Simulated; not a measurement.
## NiSb: settings compared

Launch command:

```bash
dft run input.yaml --threads 1 --pin off --max-ram 2560MiB --backend cpu --events-out ev --progress --plain --runs-dir out
```

input.yaml:

```yaml
crystal:
  lattice:
    - [5.39506471, 2.69753235, 2.69753235]
    - [2.69753235, 5.39506471, 2.69753235]
    - [2.69753235, 2.69753235, 5.39506471]
  atoms:
    - { symbol: Ni, position: [0.0, 0.0, 0.0], spin: 0.8 }
    - { symbol: Ni, position: [0.5, 0.5, 0.5], spin: 0.8 }
    - { symbol: Sb, position: [0.25, 0.25, 0.25] }
    - { symbol: Sb, position: [0.75, 0.75, 0.75] }
kpoints:
  mp_grid: { grid: [6, 6, 6], shift: [0, 0, 0] }
magnetization:
  spin_polarized: true
scf:
  occupations: { method: fermi_dirac, width: 0.037 }
hamiltonian:
  pseudopotentials: { kind: paw }
  xc: pbe
  hubbard:
    projectors: all-electron-ortho-atomic
    sites: [{ species: Ni, l: d, u_eff: 6.37 }]
basis:
  ecutwfc: 420
output:
  forces: true
  stress: true
  eigenvalues: true
  write_density: true
  write_potential: true
  elf: true
  volumetric_format: npy
```

Origin of the cell: a known structure type with other elements, at an estimated volume, so it need not be a known compound.

Output of this run (shortened):

```
basis.fft_grid_basis auto: the FFT boxes are laid along the combinations [[1, -1, 0], [0, 1, 0], [0, -1, 1]] of the cell's own vectors, 3.815, 6.608 and 3.815 Å long. The dense box has 27×45×27 points. […]
Ni: projections on atomic orbitals take those of the free atom [Ne] 3s2 3p6 3d8 4s2, of charge +0.00 (hamiltonian.pseudopotentials.projection_atoms); the dataset's partial waves leave at most […]
Sb: projections on atomic orbitals take those of the free atom [Kr] 4d10 5s2 5p3, of charge +0.00 (hamiltonian.pseudopotentials.projection_atoms); the dataset's partial waves leave at most 3. […]
Pseudopotentials: kind: paw
Pseudopotential: Ni, paw, valence charge 18, recommended cutoff 420 eV (normal), Ni.paw
Pseudopotential: Sb, paw, valence charge 15, recommended cutoff 420 eV (normal), Sb.paw
Functional definition: PBE
  exchange = pbe_x(kappa = kappa, mu = beta*pi^2/3)
  correlation = pbe_c(beta = beta)
Crystal: 4 atoms, lattice volume = 78.516 Å³
Basis set: ecut = 420 eV, 1527 PW (Γ), FFT grids on a1−a2, a2, −a2+a3, exchange–correlation on 54×90×54 points (8 copies of the dense FFT grid, shifted against one another)
Bands: 41, of which v1, the nominal top of the filled ones, is band 33 counted from 1 (32 counted from 0)
[… 9 lines left out …]
Initial density: superposition of atomic densities (chi_scale 0.1, normalization cell)
Starting moments: Σ|m| = 1.6 μB on 2 of 4 sites
Functional: x = pbe(κ = 0.804, μ = 0.219515), c = pbe(β = 0.066725)
SCF iter   1: F=—  HF=-24647.533915 eV  Δρ=1.64e-1  dr2=3.51e1  dr2_m=1.74e0  M=0.146 μB ∫|m|=0.260 μB  defer=1
SCF iter   2: F=—  HF=-24643.634901 eV  Δρ=3.80e-2  dr2=2.54e0  dr2_m=4.54e-1  M=0.342 μB ∫|m|=0.501 μB  defer=171
SCF iter   3: F=—  HF=-24643.248109 eV  Δρ=3.45e-2  dr2=1.86e0  dr2_m=3.11e-1  M=0.256 μB ∫|m|=0.441 μB  defer=170
SCF iter   4: F=—  HF=-24643.032900 eV  Δρ=4.41e-2  dr2=3.75e0  dr2_m=2.11e-2  M=0.569 μB ∫|m|=0.660 μB  defer=175
SCF iter   5: F=—  HF=-24642.879316 eV  Δρ=1.30e-2  dr2=8.98e-2  dr2_m=5.54e-2  M=0.265 μB ∫|m|=0.506 μB  defer=165
[… 10 lines left out …]
SCF iter  16: F=—  HF=-24643.000204 eV  Δρ=9.27e-5  dr2=1.69e-6  dr2_m=3.91e-6  M=0.002 μB ∫|m|=0.013 μB  defer=166
SCF iter  17: F=—  HF=-24643.000216 eV  Δρ=4.44e-5  dr2=3.36e-6  dr2_m=8.32e-8  M=0.000 μB ∫|m|=0.002 μB  defer=166
SCF iter  18: F=—  HF=-24643.000216 eV  Δρ=1.23e-5  dr2=2.30e-7  dr2_m=8.64e-9  M=-0.000 μB ∫|m|=0.000 μB  defer=166
SCF iter  19: F=-24643.000216 eV  HF=-24643.000216 eV  Δρ=2.60e-6  dr2=1.27e-8  dr2_m=4.27e-10  M=-0.000 μB ∫|m|=0.000 μB
SCF iter  20: F=-24643.000216 eV  HF=-24643.000216 eV  Δρ=9.64e-7  dr2=1.84e-9  dr2_m=3.67e-12  M=-0.000 μB ∫|m|=0.000 μB
WARN: the starting moments were not kept: the SCF closed with an absolute magnetisation of 1.7e-5 μB, where they sum to 1.6 μB in size (2 sites). That is at most 0.1 of that sum. Measured as […]
SCF 2 converged in 38 iterations: F = -24643.000216 eV  dr2 = 4.92e-10
SCF converged after 20 iterations
Magnetization: -0.0000 μB (33.0000 up, 33.0000 down)
Absolute magnetization: 0.0000 μB (∫|ρ↑−ρ↓|, with the PAW one-centre terms)
Spin contamination: 0.0000 ħ² per cell (⟨S²⟩ above its minimum at these occupations)
Per-site moments (μB) at R_I (Å): [(-4.786e-6, 1.112732), (-4.786e-6, 1.112732), (1.576e-6, 1.112732), (1.576e-6, 1.112732)]
Free energy (F): -24643.000216 eV
Harris-Foulkes:  -24643.000216 eV  (|F-HF|=1.60e-9)
Internal energy: -24642.993256 eV  (E = F + TS)
E sigma→0 (E₀):  -24642.996736 eV
Entropy (-TS):   -0.006959 eV (-1.740 meV/atom)
Fermi energy:    12.224330 eV
--- Per-component energies (eV) ---
  E_band       = -1012.278561
  E_kinetic    = 988.423131
  E_local      = -11505.882167  (includes V_loc(G=0)·N_el)
  E_nonlocal   = 2028.727621
  E_hartree    = 5012.944977
  E_xc         = -443.030117
  E_vxc        = -406.658651  (∫ρ·V_xc dr)
  E_hubbard    = 4.751543  (on-site DFT+U / exact-exchange correction)
  E_vhub       = -48.689092  (the Hubbard potential's part of the band-sum identity)
  E_paw        = -12440.104156  (= ΣΔE_a)
  E_vpaw       = -2094.086150  (= ΣTr[D̂ρ^β])
  E_aug_tail   = 0.000959  (compensation charges beyond the density's cutoff)
  E_ewald      = -8288.825048
  E_smearing   = -0.006959  (= −TS)
[… 2 lines left out …]
  atom   1  Ni     0.000000    -0.000000     0.000000
  atom   2  Ni     0.000000    -0.000000    -0.000000
  atom   3  Sb     0.000000     0.000000    -0.000000
  atom   4  Sb     0.000000     0.000000     0.000000
  max |Σ_I F_I| component: 0.0 eV/Å
--- Stress (GPa, compression-positive) ---
       -6.378342      -0.112209      -0.112209
       -0.112209      -6.378342      -0.112209
       -0.112209      -0.112209      -6.378342
  P = ⅓ Tr σ = -6.3783 GPa (-63.783 kbar)
Occupation matrices written to <dir>
```

The same input was run again with these changes:

1. `hamiltonian.xc` pbe → r2scan; `hamiltonian.pseudopotentials` { kind: paw } → { kind: nc }
2. `scf.mixing.preconditioner` default → kerker; `hamiltonian.hubbard` { projectors: all-electron-ortho-atomic, sites: [{ species: Ni, l: d, u_eff: 6.37 }] } → { sites: [{ species: Ni, l: d, u_eff: 8.0 }], double_counting: amf }; `scf.algorithm` default → density_mixing
3. `scf.occupations.width` 0.037 → 0.005; `hamiltonian.xc` pbe → revpbe
4. `hamiltonian.hubbard` { projectors: all-electron-ortho-atomic, sites: [{ species: Ni, l: d, u_eff: 6.37 }] } → { sites: [{ species: Sb, l: f, u_eff: 4.0 }] }; `scf.max_iter` default → 80

```tsv
run	end	SCF iterations	P (GPa)	max force component (eV/Å)	moment (μB)	ΔE(σ→0) (meV/atom)
base	converged	58	-6.38	0.000	0.00	0
1	converged	22	-13.75	0.000	2.36	–
2	converged	25	7.34	0.000	2.52	–
3	converged	43	-4.65	0.000	0.00	–
4	input refused	0	–	–	–	–
```

Energies are compared only where functional, datasets, charge and starting cell are the same.

Caveats of the base run: a starting moment was lost; no moments, though an odd count or open d shells may carry them; no spin-orbit coupling, though heavy elements are present; the k mesh is coarse if the cell is a metal.

Run 1: one start, so the magnetic state may not be the lowest; the cutoff lies below the datasets' advice.
Run 2: one start, so the magnetic state may not be the lowest.
Run 3: forces of this functional can be a tenth off on datasets made under PBE.

The base run took 34 s on 1 thread of Intel(R) Xeon(R) 6975P-C (Granite Rapids) (shared host), peak memory 0.56 GiB, from the program's own first density.
